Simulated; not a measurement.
**A Te vacancy in zincblende CdTe, 63 atoms, charge 0**

All numbers come from an electronic-structure code (PAW, plane waves, no spin–orbit coupling) at the single k point (¼, ¼, ¼) without its symmetry partners. The atoms were relaxed with PBEsol in a fixed cell; other functionals are single points on those atoms unless said otherwise. The valence top and gap of the host come from its small cell on a dense mesh, with the band extrema sought between the mesh points, lined up by the mean potential, PBEsol gap 0.65 eV, HSE06 gap 1.62 eV, r²SCAN gap 1.27 eV.

Cell: a = 12.979 Å, b = 12.979 Å, c = 12.979 Å, α = 90.00°, β = 90.00°, γ = 90.00°.

Nearest atoms after relaxation, from the placed atom (for vacancies from the middle of the vacant sites): Cd at 2.05 Å, Cd at 2.05 Å, Cd at 2.06 Å, Cd at 3.52 Å.

Chemical potentials μ are those of reference phases of the elements at zero temperature by the same functional (the usual solids, diamond for C, grey Sn, and the molecules H2, N2, O2, F2, Cl2, Br2 and S8).

```csv
functional,E(defect) − E(host) − Σ nμ + q·E_VBM (eV),monopole (eV),alignment (eV),formation energy at E_F = VBM (eV),moment (μB),"wall time, shared host"
PBEsol,2.56,0.00,0.00,2.56,0 (no spin),16 s on NVIDIA H100 (relaxation)
HSE06,2.70,0.00,0.00,2.70,0 (no spin),70 s on NVIDIA H100
r²SCAN,2.60,0.00,0.00,2.60,0 (no spin),8.4 s on NVIDIA H100
```

HSE06 one-electron levels near the gap (the ten most localised at most), from the host's valence top:

| level (eV) | spin | filling | atoms sharing it | element of the atom with most weight |
| --- | --- | --- | --- | --- |
| -0.22 | both | 2.00 | 40.5 | spread |
| -0.22 | both | 2.00 | 40.5 | spread |

r²SCAN one-electron levels near the gap (the ten most localised at most), from the host's valence top:

| level (eV) | spin | filling | atoms sharing it | element of the atom with most weight |
| --- | --- | --- | --- | --- |
| -0.21 | both | 2.00 | 40.4 | spread |
| -0.21 | both | 2.00 | 40.4 | spread |

All elements are taken at their own reference at once; growth conditions shift these energies, within the limits that competing phases set.

One k point and a cell of this size can leave errors of several tenths of an eV in such numbers.
